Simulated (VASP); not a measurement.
# ZnCu: X-ray absorption with a core hole

Aim: an X-ray absorption edge of ZnCu by the supercell core-hole method. The cell has space group Pm-3m. The start is a cell from a database of measured crystal structures.

Method: PBE; plane waves and PAW (Zn, Zn, Cu), in the first sound run; inputs show where later runs differ, in VASP 6.6.1.

## Step 1: Set-up

It takes space group Pm-3m (No. 221, cubic). The conventional cell has a = 2.945 Å, b = 2.945 Å, c = 2.945 Å, α = 90.00°, β = 90.00°, γ = 90.00°. Zn has 8 Cu at 2.55 Å nearest. Nearest to Cu lie 8 Zn at 2.55 Å. Farther neighbours are not listed.

Structure file:

```cif
data_structure
_symmetry_space_group_name_H-M 'P 1'
_symmetry_Int_Tables_number 1
_cell_length_a 5.8900
_cell_length_b 5.8900
_cell_length_c 5.8900
_cell_angle_alpha 90.000
_cell_angle_beta 90.000
_cell_angle_gamma 90.000
_cell_volume 204.34
loop_
_atom_site_label
_atom_site_type_symbol
_atom_site_fract_x
_atom_site_fract_y
_atom_site_fract_z
_atom_site_occupancy
Zn1 Zn 0.25000 0.25000 0.25000 1
Zn2 Zn 0.25000 0.25000 0.75000 1
Zn3 Zn 0.25000 0.75000 0.25000 1
Zn4 Zn 0.25000 0.75000 0.75000 1
Zn5 Zn 0.75000 0.25000 0.25000 1
Zn6 Zn 0.75000 0.25000 0.75000 1
Zn7 Zn 0.75000 0.75000 0.25000 1
Zn8 Zn 0.75000 0.75000 0.75000 1
Cu9 Cu 0.00000 0.00000 0.00000 1
Cu10 Cu 0.00000 0.00000 0.50000 1
Cu11 Cu 0.00000 0.50000 0.00000 1
Cu12 Cu 0.00000 0.50000 0.50000 1
Cu13 Cu 0.50000 0.00000 0.00000 1
Cu14 Cu 0.50000 0.00000 0.50000 1
Cu15 Cu 0.50000 0.50000 0.00000 1
Cu16 Cu 0.50000 0.50000 0.50000 1
```

## Step 2: Supercell without a hole

The cell without a hole gives, with ICORELEVEL = 1, the Kohn-Sham core levels of the initial state. It is a supercell, which puts a hole 5.9 Å from its nearest image.

Contents of INCAR:

```
SYSTEM = ZnCu
PREC = Accurate
ENCUT = 400
EDIFF = 1E-05
NELM = 100
ISMEAR = 0
SIGMA = 0.05
LREAL = .FALSE.
ALGO = Normal
GGA = PE
NBANDS = 114
LASPH = .TRUE.
LWAVE = .FALSE.
LCHARG = .FALSE.
KPAR = 2
NCORE = 4
ICORELEVEL = 1
```

Contents of POSCAR:

```
ZnCu
1.0
    5.8900000000      0.0000000000      0.0000000000
    0.0000000000      5.8900000000      0.0000000000
    0.0000000000      0.0000000000      5.8900000000
Zn Zn Cu
1 7 8
Direct
    0.2500000000      0.2500000000      0.2500000000
    0.2500000000      0.2500000000      0.7500000000
    0.2500000000      0.7500000000      0.2500000000
    0.2500000000      0.7500000000      0.7500000000
    0.7500000000      0.2500000000      0.2500000000
    0.7500000000      0.2500000000      0.7500000000
    0.7500000000      0.7500000000      0.2500000000
    0.7500000000      0.7500000000      0.7500000000
    0.0000000000      0.0000000000      0.0000000000
    0.0000000000      0.0000000000      0.5000000000
    0.0000000000      0.5000000000      0.0000000000
    0.0000000000      0.5000000000      0.5000000000
    0.5000000000      0.0000000000      0.0000000000
    0.5000000000      0.0000000000      0.5000000000
    0.5000000000      0.5000000000      0.0000000000
    0.5000000000      0.5000000000      0.5000000000
```

Contents of KPOINTS:

```
Automatic mesh
0
Gamma
3 3 3
0 0 0
```

Potentials, in the order of the species: Zn, Zn and Cu (PBE family, release 64).

Command:

```
$ mpirun -np 8 vasp_std
```

Log:

```text
[banner, memory and clock lines left out]
running    8 mpi-ranks, on    1 nodes
 distrk:  each k-point on    4 cores,    2 groups
 distr:  one band on    4 cores,    1 groups

 POSCAR found type information on POSCAR ZnZnCu
 POSCAR found :  3 types and      16 ions
 LDA part: xc-table for (Slater+PW92), standard interpolation
 POSCAR, INCAR and KPOINTS ok, starting setup
 FFT: planning ... GRIDC
 FFT: planning ... GRID_SOFT
 FFT: planning ... GRID
 WAVECAR not read
 entering main loop
       N       E                     dE             d eps       ncg     rms          rms(c)
DAV:   1     0.163588192930E+04    0.16359E+04   -0.65836E+04   912   0.232E+03
DAV:   2     0.243152962455E+03   -0.13927E+04   -0.13400E+04   912   0.535E+02
DAV:   3    -0.339857087099E+02   -0.27714E+03   -0.26091E+03   912   0.240E+02
DAV:   4    -0.481211473208E+02   -0.14135E+02   -0.13916E+02  1022   0.701E+01
DAV:   5    -0.483651726332E+02   -0.24403E+00   -0.24353E+00  1064   0.943E+00    0.274E+01
DAV:   6    -0.469184509403E+02    0.14467E+01   -0.10199E+02  1160   0.115E+02    0.172E+01
DAV:   7    -0.393191974964E+02    0.75993E+01   -0.28487E+01  1078   0.118E+02    0.708E+00
DAV:   8    -0.394887924976E+02   -0.16960E+00   -0.31086E+00  1144   0.989E+00    0.439E+00
DAV:   9    -0.393986142959E+02    0.90178E-01   -0.18340E-01  1166   0.436E+00    0.546E-01
DAV:  10    -0.393976178922E+02    0.99640E-03   -0.20217E-02  1312   0.140E+00    0.251E-01
DAV:  11    -0.393970448802E+02    0.57301E-03   -0.49135E-03  1048   0.870E-01    0.555E-02
DAV:  12    -0.393970574102E+02   -0.12530E-04   -0.35202E-04  1200   0.145E-01    0.399E-02
DAV:  13    -0.393970605628E+02   -0.31525E-05   -0.62856E-05   912   0.622E-02
   1 F= -.39397061E+02 E0= -.39389626E+02  d E =-.148700E-01
```

Run time: 24 s. Hardware: 8 MPI ranks of AMD EPYC 7R43, shared host; peak memory 1.1 GiB; 3 min of CPU time.

Lines that name or quote the potential files are left out of all logs, and their timing lines are given in words.

OUTCAR, selected parts (step 2):

```text
ion  position               nearest neighbor table
   1  0.250  0.250  0.250-   9 2.55  10 2.55  11 2.55  12 2.55  13 2.55  14 2.55  15 2.55  16 2.55
                             5 2.94   2 2.94   3 2.94   2 2.94   3 2.94   5 2.94
   2  0.250  0.250  0.750-   9 2.55  10 2.55  11 2.55  12 2.55  13 2.55  14 2.55  15 2.55  16 2.55
                             6 2.94   1 2.94   4 2.94   1 2.94   4 2.94   6 2.94
   3  0.250  0.750  0.250-   9 2.55  10 2.55  11 2.55  12 2.55  13 2.55  14 2.55  15 2.55  16 2.55
                             7 2.94   1 2.94   4 2.94   4 2.94   1 2.94   7 2.94
   4  0.250  0.750  0.750-   9 2.55  10 2.55  11 2.55  12 2.55  13 2.55  14 2.55  15 2.55  16 2.55
                             8 2.94   2 2.94   3 2.94   3 2.94   2 2.94   8 2.94
   5  0.750  0.250  0.250-   9 2.55  10 2.55  11 2.55  12 2.55  13 2.55  14 2.55  15 2.55  16 2.55
                             7 2.94   1 2.94   6 2.94   6 2.94   7 2.94   1 2.94
   6  0.750  0.250  0.750-   9 2.55  10 2.55  11 2.55  12 2.55  13 2.55  14 2.55  15 2.55  16 2.55
                             8 2.94   2 2.94   5 2.94   5 2.94   8 2.94   2 2.94
   7  0.750  0.750  0.250-   9 2.55  10 2.55  11 2.55  12 2.55  13 2.55  14 2.55  15 2.55  16 2.55
                             8 2.94   3 2.94   5 2.94   8 2.94   5 2.94   3 2.94
   8  0.750  0.750  0.750-   9 2.55  10 2.55  11 2.55  12 2.55  13 2.55  14 2.55  15 2.55  16 2.55
                             7 2.94   4 2.94   6 2.94   7 2.94   6 2.94   4 2.94
   9  0.000  0.000  0.000-   1 2.55   2 2.55   3 2.55   4 2.55   5 2.55   6 2.55   7 2.55   8 2.55

  LATTYP: Found a simple cubic cell.
 ALAT       =     5.8900000000

 Subroutine GETGRP returns: Found 48 space group operations
 (whereof  6 operations were pure point group operations)

The static configuration has the point symmetry C_3v.
 The point group associated with its full space group is O_h .

 Found      4 irreducible k-points:

   k-points           NKPTS =      4   k-points in BZ     NKDIM =      4   number of bands    NBANDS=    114

   dimension x,y,z NGX =    40 NGY =   40 NGZ =   40
   dimension x,y,z NGXF=    80 NGYF=   80 NGZF=   80

   ENCUT  =  400.0 eV  29.40 Ry    5.42 a.u.   9.61  9.61  9.61*2*pi/ulx,y,z

   NELECT =     184.0000    total number of electrons

 k-points in reciprocal lattice and weights: Automatic mesh
   0.00000000  0.00000000  0.00000000       0.037
   0.33333333  0.00000000  0.00000000       0.222
   0.33333333  0.33333333  0.00000000       0.444
   0.33333333  0.33333333  0.33333333       0.296

 the core state eigenenergies are
   1-  1s  -9516.3507  2s  -1149.9127  2p   -995.5656  3s   -120.8049  3p    -74.9574

   2-  1s  -9516.3499  2s  -1149.9120  2p   -995.5649  3s   -120.8045  3p    -74.9570

   3-  1s  -9516.3499  2s  -1149.9120  2p   -995.5649  3s   -120.8045  3p    -74.9570

   4-  1s  -9516.3508  2s  -1149.9129  2p   -995.5658  3s   -120.8049  3p    -74.9574

   5-  1s  -9516.3499  2s  -1149.9120  2p   -995.5649  3s   -120.8045  3p    -74.9570

   6-  1s  -9516.3508  2s  -1149.9129  2p   -995.5658  3s   -120.8049  3p    -74.9574

   7-  1s  -9516.3508  2s  -1149.9129  2p   -995.5658  3s   -120.8049  3p    -74.9574

   8-  1s  -9516.3504  2s  -1149.9124  2p   -995.5653  3s   -120.8047  3p    -74.9572

   9-  1s  -8843.6859  2s  -1055.9796  2p   -910.4439  3s   -107.5530  3p    -64.9188

  10-  1s  -8843.6859  2s  -1055.9796  2p   -910.4439  3s   -107.5530  3p    -64.9188

  11-  1s  -8843.6859  2s  -1055.9796  2p   -910.4439  3s   -107.5530  3p    -64.9188

  12-  1s  -8843.6859  2s  -1055.9796  2p   -910.4439  3s   -107.5530  3p    -64.9188

  13-  1s  -8843.6859  2s  -1055.9796  2p   -910.4439  3s   -107.5530  3p    -64.9188

  14-  1s  -8843.6859  2s  -1055.9796  2p   -910.4439  3s   -107.5530  3p    -64.9188

  15-  1s  -8843.6859  2s  -1055.9796  2p   -910.4439  3s   -107.5530  3p    -64.9188

  16-  1s  -8843.6859  2s  -1055.9796  2p   -910.4439  3s   -107.5530  3p    -64.9188

 E-fermi :   5.5047

 k-point     1 :       0.0000    0.0000    0.0000
  band No.  band energies     occupation
    ...
     89       3.6541      2.00000
     90       3.6541      2.00000
     91       3.6541      2.00000
     92       3.6541      2.00000
     93       3.6541      2.00000
     94       7.2938      0.00000
     95       7.2939      0.00000
     96       7.2939      0.00000
     97       7.6436      0.00000
     98       7.6436      0.00000
    ...

 k-point     2 :       0.3333    0.0000    0.0000
  band No.  band energies     occupation
    ...
     89       3.6095      2.00000
     90       3.6095      2.00000
     91       4.7930      2.00000
     92       4.8973      2.00000
     93       4.8973      2.00000
     94       7.1129      0.00000
     95       7.1129      0.00000
     96       7.4568      0.00000
     97       7.8608      0.00000
     98       8.1065      0.00000
    ...

 k-point     3 :       0.3333    0.3333    0.0000
  band No.  band energies     occupation
    ...
     90       4.1004      2.00000
     91       5.2121      2.00000
     92       5.2121      2.00000
     93       5.4386      1.93823
     94       5.4528      1.85750
     95       5.5363      0.37094
     96       7.8397      0.00000
     97       8.8497      0.00000
     98       9.4980      0.00000
     99       9.5692      0.00000
    ...

  Total        4.0253401      4.0253401      4.0253401      0.0000000      0.0000000      0.0000000
  in kB       31.5622005     31.5622005     31.5622005      0.0000000      0.0000000      0.0000000
  external PRESSURE =      31.5622005 kB  Pullay stress =       0.0000000 kB

  energy-cutoff  :      400.00
  volume of cell :      204.34
      direct lattice vectors                 reciprocal lattice vectors
     5.890000000  0.000000000  0.000000000     0.169779287  0.000000000  0.000000000
     0.000000000  5.890000000  0.000000000     0.000000000  0.169779287  0.000000000
     0.000000000  0.000000000  5.890000000     0.000000000  0.000000000  0.169779287

 POSITION                                       TOTAL-FORCE (eV/Angst)
 -----------------------------------------------------------------------------------
      1.47250      1.47250      1.47250        -0.000000      0.000000     -0.000000
      1.47250      1.47250      4.41750         0.000000      0.000000     -0.000000
      1.47250      4.41750      1.47250         0.000000      0.000000     -0.000000
      1.47250      4.41750      4.41750        -0.000000      0.000000     -0.000000
      4.41750      1.47250      1.47250        -0.000000      0.000000      0.000000
      4.41750      1.47250      4.41750         0.000000      0.000000     -0.000000
      4.41750      4.41750      1.47250        -0.000000      0.000000     -0.000000
      4.41750      4.41750      4.41750        -0.000000      0.000000     -0.000000
      0.00000      0.00000      0.00000        -0.000007     -0.000007     -0.000007
      0.00000      0.00000      2.94500        -0.000007     -0.000007      0.000007
      0.00000      2.94500      0.00000        -0.000007      0.000007     -0.000007
      0.00000      2.94500      2.94500        -0.000007      0.000007      0.000007
      2.94500      0.00000      0.00000         0.000007     -0.000007     -0.000007
      2.94500      0.00000      2.94500         0.000007     -0.000007      0.000007
      2.94500      2.94500      0.00000         0.000007      0.000007     -0.000007
      2.94500      2.94500      2.94500         0.000007      0.000007      0.000007
 -----------------------------------------------------------------------------------
    total drift:                               -0.000000      0.000000      0.000000

  FREE ENERGIE OF THE ION-ELECTRON SYSTEM (eV)
  ---------------------------------------------------
  free  energy   TOTEN  =       -39.3970605628 eV

  energy  without entropy=      -39.3821905784  energy(sigma->0) =      -39.38962557

[... 1 further part left out ...]
```

The k-mesh is coarse for a metal. These are scalar-relativistic Kohn-Sham levels of the ground state, with no core hole, so they are not binding energies.

Numbers from this step:

- free energy (TOTEN): -39.40 eV
- energy at zero smearing: -39.39 eV
- Fermi energy: 5.505 eV
- pressure: 3.156 GPa

The two shallowest core shells; atoms whose shallowest level rounds to another's at 0.01 eV are left out. Core levels, by row:

| atom | shell | level below the Fermi level (eV) |
| --- | --- | --- |
| Zn1 | 3s | 126.3 |
| Zn1 | 3p | 80.46 |
| Cu9 | 3s | 113.1 |
| Cu9 | 3p | 70.42 |

(Part 1 of 3 ends here.)

[Lines on the potential files, build, host, timing and source positions are cut from VASP's logs without a mark.]

[Logs are printed without paths, hosts, clocks, repeated set-up lines and the standing remarks that a program may print on its own settings, such as how far it seeks lower states.]

[Hosts, paths, dates, database ids (printed as entryN), source tags and the programs' standing remarks are cut or masked in the printed files.]
